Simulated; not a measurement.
## YbBi, one cell by several methods

```
CELL_PARAMETERS angstrom
0.00000 3.19943 3.19943
3.19943 0.00000 3.19943
3.19943 3.19943 0.00000
ATOMIC_POSITIONS crystal
Yb 0.00000 0.00000 0.00000
Bi 0.50000 0.50000 0.50000
```

Atom numbers follow the list: Yb1, Bi2.

Conventional cell: a = 6.399 Å, b = 6.399 Å, c = 6.399 Å, α = 90.00°, β = 90.00°, γ = 90.00°. Yb (atom 1) is surrounded by 6 Bi at 3.20 Å. Around Bi (atom 2) lie 6 Yb at 3.20 Å.

The structure comes from a relaxation in the same program, started in the rocksalt type, and has space group Fm-3m. Whether it is a known phase or the ground state wasn't checked.

Where the f shell is localised, expect the real compound to differ from this run without U.

No spin–orbit coupling, which matters for the heavy atoms here.

Levels of theory: DFT, PBE, PAW with the program's default frozen-core files, scalar-relativistic; DFT, PBE, all-electron LAPW, scalar-relativistic.

For PAW: a Γ-centred 10×10×10 k mesh, Fermi–Dirac smearing of 0.08 eV, cutoff 420 eV, no spin polarisation. LAPW targets a basis error of 1 meV/atom. The runs share mesh, smearing and spin set-up. Plane-wave (PAW) pressures include the program's estimate of the Pulay term.

Stress and pressure are positive in compression.

Levels count from the Fermi level.

PAW results:

```
                      quantity     PAW
                pressure (GPa)    0.00
highest filled level at U (eV)  -0.137
  lowest empty level at U (eV)   2.160
highest filled level at Γ (eV)  -0.392
  lowest empty level at Γ (eV)   1.551
```

Q: What does all-electron LAPW give for the same quantities?

A: 
```
                      quantity    LAPW
                pressure (GPa)    0.01
highest filled level at U (eV)  -0.137
  lowest empty level at U (eV)   2.162
highest filled level at Γ (eV)  -0.392
  lowest empty level at Γ (eV)   1.550
```

Time and hardware: of two timed runs behind this (inputs of 2 atoms), the shorter took 17 s of wall time and the longer 40 s, on one thread (processor not recorded). Launch command: `dft run input.yaml --threads 1 --pin off --max-ram 2048MiB --backend cpu --events-out ev --progress --plain --runs-dir out`. The program was a development build.
